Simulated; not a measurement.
# MoS2: the band gap up the ladder of functionals

The task here is to estimate one member of a computed series from the others.

The runs shown are made with an electronic-structure code. PAW datasets, plane waves. The cell comes from a prototype generator: it can be a known phase or a hypothetical one. Spin polarisation is off.

**The structure to begin with**

The cell was relaxed beforehand with r2SCAN+rVV10.

The sheet's in-plane cell has a = 3.173 Å, b = 3.173 Å (γ = 120.0°), and its outermost atoms lie 9.33 Å apart along the normal. Around Mo lie 6 S at 2.40 Å; around S lie 3 Mo at 2.40 Å.

The structure in full:

```
Mo S
1.0
     3.17337    0.00000    0.00000
    -1.58668    2.74822    0.00000
     0.00000    0.00000   43.38004
Mo S
2 4
Direct
  0.33333 0.66667 0.25108
  0.66667 0.33333 0.39438
  0.66667 0.33333 0.28693
  0.66667 0.33333 0.21522
  0.00000 0.00000 0.43023
  0.00000 0.00000 0.35852
```
Two periodic directions, a and b.

The first run:

File input.yaml:

```yaml
crystal:
  lattice:
    - [3.1733671018, 0.0, 0.0]
    - [-1.5866835509, 2.7482165257, 0.0]
    - [0.0, 0.0, 43.3800358432]
  atoms:
    - { symbol: Mo, position: [0.3333333333, 0.6666666667, 0.2510843005] }
    - { symbol: S, position: [0.6666666667, 0.3333333333, 0.2869298054] }
    - { symbol: S, position: [0.6666666667, 0.3333333333, 0.2152235378] }
    - { symbol: Mo, position: [0.6666666667, 0.3333333333, 0.3943825669] }
    - { symbol: S, position: [0.0, 0.0, 0.4302312804] }
    - { symbol: S, position: [0.0, 0.0, 0.3585231194] }
  periodic: [true, true, false]
kpoints:
  mp_grid: { grid: [12, 12, 1] }
  band_path:
    path:
      - [0, 0, 0]
      - [0.5, 0, 0]
      - [0.3333333333333, 0.3333333333333, 0]
      - [0, 0, 0]
    npoints: 10
hamiltonian:
  xc: pbe
scf:
  occupations: { method: fermi_dirac, width: 0.02 }
  n_extra_bands: 5
output:
  forces: true
  stress: true
  eigenvalues: true
```

Command:

```console
dft run input.yaml --threads 4 --pin off --max-ram 5529MiB --backend cpu --events-out ev --progress --plain --runs-dir out
```

Among the steps run: PBE bands along the symmetry lines; r2SCAN; HSE06; PBE+SOC at the same geometry; PBE0; LDA; r2SCANh.

One table of the session follows, with a row left open; its other results are not shown here.

```
  level  gap (eV)
    PBE         ?
 r2SCAN      1.26
  HSE06      1.68
PBE+SOC      1.18
   PBE0      2.34
    LDA      1.16
r2SCANh      1.71
```

**Question.** Estimate the row for PBE.

As computed: gap (eV): 1.19. In the column «gap (eV)» it lies between PBE+SOC (1.18) and r2SCAN (1.26).

Meshes: PBE 12×12×1, r2SCAN 12×12×1, HSE06 6×6×1, PBE+SOC 12×12×1, PBE0 6×6×1, LDA 12×12×1, r2SCANh 6×6×1

In words: The gap runs from 1.16 eV (LDA) to 2.34 eV (PBE0). PBE reaches 71 % of the HSE06 value, and r2SCAN 75 %. PBE0 lies 0.67 eV above HSE06, which differs from it by screening the long-range exchange.

Caveats from the session: Warnings in the runs' records: stress scf threshold loose, stress exchange threshold loose, xc potential rough in thin density.

Cost: 7 timed runs behind this (inputs of 6 atoms) took 4.6 s to 2.5 min of wall time each (median 32 s), on 4 threads of Intel Xeon 6975P-C (Granite Rapids). Among them: LDA single point, 4.6 s; PBE band structure, 6 s; r2SCAN single point, 12 s; HSE06 single point, 80 s; PBE0 single point, 91 s; r2SCANh single point, 2.5 min. Each time covers all that its run computed. The hosts were shared, so the times are rough. The program was a development build.
